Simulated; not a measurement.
Is this In3SbO4 structure a true minimum?

The structure comes from a generated guess, relaxed at this level; another structure or a mixture of phases may lie lower.

Level of theory: DFT PBE, scalar-relativistic, plane waves, PAW. Cutoff 420 eV; k points 6×6×6 on the computed 8-atom cell (Γ-centred); Gaussian smearing, width 0.10 eV; no spin polarisation.

The cell below (8 atoms, space group R3m (No. 160)) is relaxed within its symmetry.

```
In Sb O
1.0
     4.26260    2.46101    2.43961
    -4.26260    2.46101    2.43961
     0.00000   -4.92202    2.43961
In Sb O
3 1 4
Direct
  0.28788 0.87443 0.28788
  0.28788 0.28788 0.87443
  0.87443 0.28788 0.28788
  0.68019 0.68019 0.68019
  0.09613 0.49783 0.09613
  0.09613 0.09613 0.49783
  0.49783 0.09613 0.09613
  0.95484 0.95484 0.95484
```

For the test it was strained at random (σ = 1.5 % a component), the atoms were moved at random (σ = 0.05 Å), and all was relaxed again on a coarse 6×6×6 mesh (in the run’s order of axes) with 0.20 eV smearing, with no symmetry imposed.

Spin–orbit coupling, which can matter for Sb, is left out.

Task: Does it come back?

Result: It doesn't return. The energy falls by 42 meV/atom on that mesh, the volume changes by 0.3 %, and the end has space group P1 (No. 1) at a loose tolerance. Relaxed again on an 8×8×8 mesh with 0.02 eV smearing, the new structure lies 42 meV/atom below the first (mesh in the axes of the run's cell; the cell below is made exact in the group named). Space group P1 (No. 1), triclinic, a = 5.253 Å, b = 5.622 Å, c = 5.726 Å, α = 105.4°, β = 94.1°, γ = 106.4°. In on its first site is surrounded by 4 O at 2.04–2.10 Å; In on its second site is surrounded by 4 O at 2.17–2.30 Å and 1 Sb at 3.03 Å; Sb has 1 O at 2.01 Å, 2 In at 2.89–3.03 Å and 1 O at 3.03 Å; O on its first site has 3 In at 2.04–2.17 Å; 4 more sites not described.

```xyz
8
Lattice="5.2529 0.0000 0.0000 -1.5888 5.3923 0.0000 -0.4137 -1.7083 5.4500" Properties=species:S:1:pos:R:3 pbc="T T T"
In   -0.3738    4.3557    1.1388
In    0.8551   -0.0450    4.7242
In    3.8631    1.1602    2.0040
Sb    2.0070    2.5682    3.7124
O    -0.0517    2.3620    0.8507
O     0.0487   -0.2710    2.6847
O     2.5892    0.3863    0.4813
O     3.3335    3.3919    4.9795
```

Wall times with 8 atoms in the input, where recorded: PBE single point, 5.8 s on 4 threads; PBE cell relaxation (3 runs), 1.9 to 5.3 min each on 1 to 4 threads. They ran on Intel Xeon Platinum 8259CL (Skylake/Cascade Lake). Launch command of the longest: `dft run input.yaml --threads 4 --pin off --max-ram 10240MiB --backend cpu --events-out ev --progress --plain --runs-dir out`. This isn't a like-for-like benchmark. The hosts were shared, and the program was a development build.
